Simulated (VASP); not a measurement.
**CeO in VASP: the effect of Hubbard term**

Crystal: CeO.

```
Ce O
1.0
     0.00000    1.42242    7.86078
    -2.46371    0.00000    0.00000
     0.00000   -1.42242    3.93039
Ce O
2 2
Cartesian
  0.0000 0.0000 5.8956
  -1.2319 -0.7112 1.9652
  0.0000 0.0000 0.0000
  -1.2319 0.7112 3.9304
```

The cell comes from a database or a generator and needn't be the stable form of this composition.

Alike in all runs:

```yaml
Program: VASP 6.6.1
Task: single point
Functional: PBE
Potentials_or_basis: VASP PAW PBE potentials, release 64 (Ce, O)
Cutoff: 520 eV
k_mesh: 7 × 11 × 12
Occupations: fermi-dirac, width 0.05 eV
Spin: collinear spin, antiferromagnetic start
Starting_moments: "[1.0, -1.0, 0.0, 0.0] μB"
Supercell_matrix: "[1, 1, 0, -1, 1, 0, 0, 0, 1]"
Further_INCAR_settings: ALGO = Normal; EDIFF = 1e-06; NBANDS = 30
```

```csv
Hubbard term,pressure (GPa)
none,130.4
Ce f U = 2 eV,143.0
Ce f U = 3 eV,149.2
Ce f U = 4 eV,155.5
Ce f U = 5 eV,161.7
Ce f U = 6 eV,?
Ce f U = 8 eV,179.9
```

**Question.** What does the run with Hubbard term Ce f U = 6 eV give?

**Answer.** Pressure 168.0 GPa.

Worked out: A straight line through the other rows of the pressure, of slope 6.19 GPa per eV, gives 167.7 GPa, against the run's 168.0.

Caveats: the magnetic or orbital state may not be the lowest; the pressure on the cell as given is tens of GPa.

Wall times with 4 atoms in the input: PBE+U single point (6 runs), 7.5 to 10 min each; PBE single point, 11 min. They ran on one MPI rank of Intel Xeon 6975P-C (Granite Rapids). Launch command: `mpirun -np 1 vasp_std > vasp.out`. This isn't a like-for-like benchmark. The hosts were shared with other jobs, which can slow a run.
